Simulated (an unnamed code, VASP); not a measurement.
**Two plane-wave programs on HgH**

The input INCAR:

```
SYSTEM = HgH
PREC = Accurate
ENCUT = 520
EDIFF = 1E-6
ISMEAR = 0
SIGMA = 0.1516
LREAL = .False.
LASPH = .True.
NELM = 60
ALGO = Normal
ISIF = 2
LWAVE = .False.
LCHARG = .True.
GGA = PE
LELF = .True.
LVHAR = .True.
NBANDS = 14
```

File KPOINTS:

```
Automatic mesh
0
Gamma
  6 6 6
  0 0 0
```

Contents of POSCAR:

```
HgH
1.0
    3.1143500000      0.0000000000      0.0000000000
    0.0000000000      3.1143500000      0.0000000000
    0.0000000000      0.0000000000      3.1143500000
H Hg
1 1
Direct
    0.5000000000      0.5000000000      0.5000000000
    0.0000000000      0.0000000000      0.0000000000
```

Input for the unnamed code:

```yaml
crystal:
  lattice:
    - [3.11435, 0.0, 0.0]
    - [0.0, 3.11435, 0.0]
    - [0.0, 0.0, 3.11435]
  atoms:
    - { symbol: H, position: [0.5, 0.5, 0.5] }
    - { symbol: Hg, position: [0.0, 0.0, 0.0] }
  symmetry: { tolerance: 0.0003 }
kpoints:
  mp_grid: { grid: [6, 6, 6], shift: [0, 0, 0] }
magnetization:
  spin_polarized: false
scf:
  occupations: { method: gaussian, width: 0.1516 }
hamiltonian:
  pseudopotentials: { kind: paw }
  xc: pbe
basis:
  ecutwfc: 420
output:
  forces: true
  stress: true
  eigenvalues: true
```

The cell was built by a generator and needn't be a form met in nature.

Alike in both runs: task single point; functional PBE; k mesh 6 × 6 × 6; occupations gaussian, width 0.1516 eV; no spin polarisation.

```csv
,VASP,unnamed code
version,VASP 6.6.1,unnamed code
potentials or method,"VASP PAW PBE potentials, release 64 (H, Hg)",PAW plane waves
plane-wave cutoff (eV),520,420
valence electrons in the cell,13,21
```

The unnamed code gave:

| Property | Result |
| --- | --- |
| gap on the k mesh at the Fermi level (eV) | none |
| pressure (GPa) | -2.0 |

Q: What did VASP give for the same quantities?

A: gap on the k mesh at the Fermi level (eV): none; pressure (GPa): -1.8.

A gap of «none» marks a metal or a gap that the smearing closes. With one functional, cell and mesh, what is left measures potentials, basis and numerics. The two sets of potentials don't hold the same shells in valence.

Spin-orbit coupling is left out, which matters for the levels of Hg.

Cost of the runs:

|  | unnamed code | VASP |
| --- | --- | --- |
| wall time | 1.5 s | not given |
| run on | 1 thread | 1 core |
| processor | AMD EPYC 7R43 (Zen 3) | Intel Xeon 6975P-C (Granite Rapids) |
| launch command | `dft run input.yaml --threads 1 --pin off --max-ram 2560MiB --backend cpu --events-out ev --progress --plain --runs-dir out` | `mpirun -np 1 vasp_std > vasp.out` |

Each time is that of a single run on a host shared with other jobs, which can slow it. A time includes anything else that the run computed. The unnamed code was a development build. These times show the scale of the cost.
